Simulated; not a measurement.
input.yaml

```yaml
crystal:
  lattice:
    - [-2.7491560018, 2.7491560018, 1.501039177]
    - [2.7491560018, -2.7491560018, 1.501039177]
    - [2.7491560018, 2.7491560018, -1.501039177]
  atoms:
    - { symbol: Li, position: [0.0, 0.0, 0.0] }
    - { symbol: Li, position: [0.75, 0.25, 0.5] }
hamiltonian:
  xc: pbe
  pseudopotentials:
    kind: paw
    paw:
      Li: "pseudopotentials/Li.paw"
basis:
  ecutwfc: 420
  fft_grid_basis: typed
kpoints:
  mp_grid: { grid: [12, 12, 8], shift: [0, 0, 0] }
magnetization:
  spin_polarized: false
scf:
  occupations: { method: fermi_dirac, width: 0.1 }
relax:
  max_steps: 60
  f_tol: 0.01
  cell: {}
```

and its output:

```
Warning: crystal.symmetry: narrowed to the stabiliser of the k-point mesh — unitary ops 16 → 4; excluded 12 operations that carry a point of the 12×12×8 mesh (shift [0, 0, 0]) off the mesh (the run samples exactly the mesh kpoints.mp_grid names, as under crystal.symmetry.detect: false, and its converged state has the mesh's symmetry, not the crystal's; ε∞, the Born charges and the force constants of a linear response (`dielectric:` by the response, `phonons.method: dfpt`) are averaged over those of the crystal's operations that the state keeps within a tolerance, where `mesh_tensors`, `unaveraged_element` or `gamma_mean_max_change_ev_ang2` stands beside them; a row that `dielectric.field_direction` solves alone is averaged likewise, with nothing beside; a Γ-centred mesh of equal divisions is mapped onto itself by every operation and keeps the whole group, as does a half-shifted one under kpoints.further_shifts: images)
Engine: dft, x86_64-unknown-linux-gnu
Pseudopotentials: kind: paw
Pseudopotential: Li, paw, valence charge 3, recommended cutoff 420 eV (normal) 
Functional definition: PBE
  parameter kappa = 0.804
  parameter beta = 0.06672455060314922
  exchange = pbe_x(kappa = kappa, mu = beta*pi^2/3)
  correlation = pbe_c(beta = beta)
Crystal: 2 atoms, lattice volume = 45.379 Å³
Basis set: ecut = 420 eV, 869 PW (Γ), exchange–correlation on 60×60×60 points (8 copies of the dense FFT grid, shifted against one another)
Bands: 7, of which v1, the nominal top of the filled ones, is band 3 counted from 1 (2 counted from 0)
Symmetry: 4 space group operations
k-points: 320 of 1152
Non-local potential: Li, projectors of the file, l = 0: 3, l = 1: 2, l = 2: 1
PAW form: soft (Blöchl's): semilocal exchange-correlation on the pseudo side does not see the compensation charge
PAW one-centre angular grid: Li, 110 points (default); XC on 64 Gauss nodes
Initial density: superposition of atomic densities (neutral atoms: chi_scale 0, normalization atom), corrected by the library's trained network
Initial wavefunctions: pseudopotential atomic-orbital guess
Functional: x = pbe(κ = 0.804, μ = 0.2195149727645171), c = pbe(β = 0.06672455060314922)
SCF iter   1: F=—  HF=-409.226412 eV  |F-HF|=—  |Δ(HF+E_count)|=         —  Δρ=5.31e-4  dr2=1.45e-4  ethr=1.77e-3  ⟨swp⟩=4.0  Hψ=15534  notcnv=0
SCF iter   2: F=—  HF=-409.226384 eV  |F-HF|=—  |Δ(HF+E_count)|=   2.82e-5  Δρ=3.47e-4  dr2=7.14e-5  ethr=2.42e-6  ⟨swp⟩=1.4  Hψ=4969  notcnv=0
SCF iter   3: F=—  HF=-409.226409 eV  |F-HF|=—  |Δ(HF+E_count)|=   2.54e-5  Δρ=3.78e-5  dr2=9.38e-7  ethr=1.19e-6  ⟨swp⟩=1.2  Hψ=2336  notcnv=0
iter 4 did not close the SCF: its close was put off for the readings that it lacked (scf_convergence_deferred on its scf_iter line)
SCF iter   4: F=-409.226410 eV  HF=-409.226410 eV  |F-HF|=8.09e-9  |Δ(HF+E_count)|=   1.01e-7  Δρ=4.77e-6  dr2=3.19e-9  ethr=1.56e-8  ⟨swp⟩=1.1  Hψ=2275  notcnv=0
iter 5 did not close the SCF: its close was put off for the readings that it lacked (scf_convergence_deferred on its scf_iter line)
SCF iter   5: F=-409.226410 eV  HF=-409.226410 eV  |F-HF|=1.82e-12  |Δ(HF+E_count)|=   9.10e-9  Δρ=1.88e-7  dr2=9.63e-12  ethr=5.31e-11  ⟨swp⟩=2.1  Hψ=2823  notcnv=0
SCF iter   6: F=-409.226410 eV  HF=-409.226410 eV  |F-HF|=1.14e-13  |Δ(HF+E_count)|=  6.37e-12  Δρ=2.08e-8  dr2=4.91e-13  ethr=1.00e-12  ⟨swp⟩=1.0  Hψ=5459  notcnv=0
SCF 1 converged in 6 iterations: F = -409.226410 eV  dr2 = 4.91e-13
...
SCF iter   2: F=—  HF=-409.393191 eV  |F-HF|=—  |Δ(HF+E_count)|=   4.63e-6  Δρ=3.82e-5  dr2=7.40e-7  ethr=5.07e-8  ⟨swp⟩=1.0  Hψ=2240  notcnv=0
SCF iter   3: F=-409.393191 eV  HF=-409.393191 eV  |F-HF|=3.70e-10  |Δ(HF+E_count)|=   7.19e-8  Δρ=1.42e-6  dr2=4.95e-10  ethr=2.56e-10  ⟨swp⟩=3.0  Hψ=7438  notcnv=0
SCF 23 converged in 3 iterations: F = -409.393191 eV  dr2 = 4.95e-10
relax step  23: F+E_penalty+E_count = -409.39319114 eV  Δ(F+E_penalty+E_count) = -6.865e-5 eV  max|allowed force component| = 1.358e-4 eV/Å  Δτ_max = 0.0152 Å  P = +0.001 GPa  Ω = 40.490 Å³  energy of the carried Pulay correction = -5.539e-6 eV  (3 SCF iters, dr2 threshold 1.54e-8 eV, accepted)
iter 1 solved again at ethr=2.02e-9 eV; its pass at ethr=3.10e-3 eV (dr2=1.21e-7 eV) is discarded
SCF iter   1: F=—  HF=-409.393170 eV  |F-HF|=—  |Δ(HF+E_count)|=         —  Δρ=1.17e-4  dr2=1.19e-7  ethr=2.02e-9  ⟨swp⟩=2.7  Hψ=21878  notcnv=0
SCF iter   2: F=—  HF=-409.393186 eV  |F-HF|=—  |Δ(HF+E_count)|=   1.61e-5  Δρ=5.86e-5  dr2=2.97e-8  ethr=1.99e-9  ⟨swp⟩=2.8  Hψ=3330  notcnv=0
SCF iter   3: F=—  HF=-409.393192 eV  |F-HF|=—  |Δ(HF+E_count)|=   6.79e-6  Δρ=7.22e-7  dr2=7.42e-11  ethr=4.95e-10  ⟨swp⟩=2.0  Hψ=3311  notcnv=0
SCF iter   4: F=-409.393192 eV  HF=-409.393192 eV  |F-HF|=1.36e-12  |Δ(HF+E_count)|=  5.60e-10  Δρ=5.30e-8  dr2=5.74e-13  ethr=1.00e-12  ⟨swp⟩=4.7  Hψ=6649  notcnv=0
SCF 24 converged in 4 iterations: F = -409.393192 eV  dr2 = 5.74e-13
relax step  24: F+E_penalty+E_count = -409.39319246 eV  Δ(F+E_penalty+E_count) = -1.326e-6 eV  max|allowed force component| = 1.343e-4 eV/Å  Δτ_max = 0.0000 Å  P = +0.001 GPa  Ω = 40.490 Å³  stress off target by 7.86e-3 GPa  SCF on the basis re-selected at this cell (its energy is not comparable with the rows above)  (4 SCF iters)
basis re-selected at this cell: Δ(F+E_penalty+E_count) = -1.326e-6 eV, ΔP = -0.000 GPa vs the last step (what re-selecting the basis moved, of the pressure what is left beyond the Pulay correction that the steps carried, after the strain that the cell walked since its last selection, with what the two solves' SCF thresholds leave and, on support functions, any second-order correction that the steps lacked; it is no measure of the basis error at this ecutwfc). This SCF's stress stands 7.86e-3 GPa from its target on what of the cell is left free (relax.cell.stress_tol is 5.00e-2 GPa) and its largest allowed force component is 1.34e-4 eV/Å (relax.f_tol is 1.00e-2 eV/Å): within both
SCF converged after 4 iterations
Free energy (F): -409.393192 eV
Harris-Foulkes:  -409.393192 eV  (|F-HF|=1.36e-12)
Internal energy: -409.362398 eV  (E = F + TS)
E sigma→0 (E₀):  -409.377795 eV
Entropy (-TS):   -0.030794 eV (-15.397 meV/atom)
Fermi energy:    1.004531 eV
--- Per-component energies (eV) ---
  E_band       = -182.590188
  E_kinetic    = 42.426820
  E_local      = -264.277994  (includes V_loc(G=0)·N_el)
  E_nonlocal   = -66.488593
  E_hartree    = 78.473573
  E_xc         = -20.139629
  E_vxc        = -25.925110  (∫ρ·V_xc dr)
  E_paw        = -42.023265  (= ΣΔE_a)
  E_vpaw       = -25.272467  (= ΣTr[D̂ρ^β])
  E_aug_tail   = 0.000014  (compensation charges beyond the density's cutoff)
  E_ewald      = -137.333325
  E_smearing   = -0.030794  (= −TS)
  E_closure    = -0.000000  (closes the sum)
  Σ components = -409.393192   (vs F -409.393192, Δ=0.00e0)
--- Forces (eV/Å), atoms counted from 1 ---
  atom   1  Li     0.00013435    -0.00013435     0.00000000
  atom   2  Li    -0.00013435     0.00013435     0.00000000
  max |Σ_I F_I| component: 0.00e0 eV/Å
--- Stress (GPa, compression-positive) ---
        0.001037      -0.006821       0.001814
       -0.006821       0.001037       0.001814
        0.001814       0.001814       0.002154
  P = ⅓ Tr σ = 0.0014 GPa (0.014 kbar)
--- Relaxed structure (22 steps of the walk, 22 accepted, 2 SCFs on fresh bases) ---
  F+E_penalty+E_count = -409.39319246 eV   max|allowed force component| = 1.343e-4 eV/Å   (the final SCF, on the basis selected at the relaxed cell)
  cell:  # Å, volume = 40.4900 Å³
    - [-2.0547380846177608, 1.691293751121217, 1.5115124172457644]
    - [1.691293751121217, -2.0547380846177608, 1.5115124172457644]
    - [3.8372343903124206, 3.8372343903124206, -2.1771613796860194]
  atoms:
    - { symbol: Li, position: [-0.04218179576919658, 0.04218179576919658, 0.0] }
    - { symbol: Li, position: [0.7921817957691968, 0.20781820423080336, 0.5000000000000002] }
```

Launched by

```sh
dft run input.yaml --threads 1 --pin off --max-ram 3584MiB --backend cpu --events-out ev --progress --plain --runs-dir out
```

On 1 thread of Intel(R) Xeon(R) Platinum 8259CL CPU @ 2.50GHz (Skylake/Cascade Lake) (shared host) this took about 160 s of wall time and 160 s of CPU time.
